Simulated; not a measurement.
**Lu2PN (ordering on rocksalt) by several functionals**

All numbers come from an electronic-structure code. The calculation is non-magnetic, and the structure need not be a phase that has been made.

Structure: an ordered 4-atom cell of Lu2PN on the rocksalt lattice (R-3m), at its r2SCAN minimum. It is trigonal, R-3m (No. 166); conventional cell a = 3.585 Å, c = 18.099 Å, 16.79 Å³ an atom. N has 6 Lu at 2.45 Å; P has 6 Lu at 2.68 Å; Lu has 3 N at 2.45 Å and 3 P at 2.68 Å.

```xyz
4
Lattice="1.7925 1.0349 6.0330 -1.7925 1.0349 6.0330 0.0000 -2.0698 6.0330" Properties=species:S:1:pos:R:3 pbc="T T T"
N     1.7925    1.0349    6.0330
P     0.0000    0.0000    9.0496
Lu    0.0000    0.0000    4.7210
Lu    0.0000    0.0000   13.3781
```

Relaxed lattice by functional, symmetry kept:
```json
{"functional": "PBE", "k mesh": "8×8×8", "a (Å)": "3.593", "c (Å)": "18.203", "volume (Å³/atom)": "16.96"}
{"functional": "r2SCAN", "k mesh": "8×8×8", "a (Å)": "3.585", "c (Å)": "18.099", "volume (Å³/atom)": "16.79"}
```

Gaps on the r2SCAN cell, each the least over its mesh and the special points:

| level | k mesh | gap (eV) | kind | edges | least direct gap (eV) | rough cost |
| --- | --- | --- | --- | --- | --- | --- |
| PBE | 8×8×8 | none (overlap 1.22) | – | – | – | 30 core-seconds |
| PBE+SOC | 8×8×8 | none (overlap 1.23) | – | – | – | 3 core-minutes |
| r2SCAN | 8×8×8 | none (overlap 1.07) | – | – | – | 60 core-seconds |

All runs use a smearing of 0.02 eV.
Wave cutoffs: 420 eV, 500 eV (r2SCAN).
Costs come from shared machines and give only the order; PBE's includes the band path. The runs had 2 threads of Arm Neoverse N1 (shared host).

With r2SCAN the bands overlap by 1.07 eV (counted from 1, band 30 peaks at Γ and band 31 bottoms out at F): no gap. With PBE+SOC the bands overlap by 1.23 eV (counted from 1, band 60 peaks at Γ and band 61 bottoms out at F): no gap.

No level opens a gap, but no hybrid is among them, and semilocal functionals can close a real gap.

Only the levels marked +SOC include spin-orbit coupling.

Overlapping bands make a metal at that level, for which these meshes are coarse; small forces, stresses and energy differences are uncertain.
